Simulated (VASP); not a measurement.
The system is NdN.

```
Nd N
1.0
     0.00000    2.56600    2.56600
     2.56600    0.00000    2.56600
     2.56600    2.56600    0.00000
Nd N
1 1
Direct
  0.50000 0.50000 0.50000
  0.00000 0.00000 0.00000
```

The cell comes from a database or a generator and needn't be the stable form of this composition.

Base run:

```yaml
Program: VASP 6.6.1
Functional: RPBE
Potentials_or_basis: VASP PAW PBE potentials, release 64 (Nd, N)
Cutoff: 520 eV
k_mesh: 7 × 7 × 7
Occupations: fermi-dirac, width 0.05 eV
Spin: collinear spin, ferromagnetic start
Starting_moments: "[3.0, 0.0] μB"
```

Its results: pressure 0.8 GPa; net moment 3.00 μB per cell; site moments Nd +2.84; N -0.14 μB.

Q: After a change of settings the same cell gave: pressure -2.6 GPa; net moment 3.00 μB per cell; site moments Nd +2.66; N -0.12 μB. Which change was it?
A. functional from RPBE to SCAN
B. functional from RPBE to AM05
C. functional from RPBE to LDA
D. functional from RPBE to BLYP

A: A.

Caveats: the magnetic or orbital state may not be the lowest; the PAW data sets were made with another functional, which shifts forces and pressure a little.

Runs at the PBE level aren't shown here.

Time and hardware: 10 timed runs behind this (inputs of 2 atoms) needed 2.5 to 9.7 min of wall time each (median 3.4 min), on one MPI rank of Intel Xeon Platinum 8375C (Ice Lake). For example: AM05 band structure, 2.5 min; SCAN band structure, 9.5 min. Each time covers all that its run computed. The hosts were shared, so the times are rough.
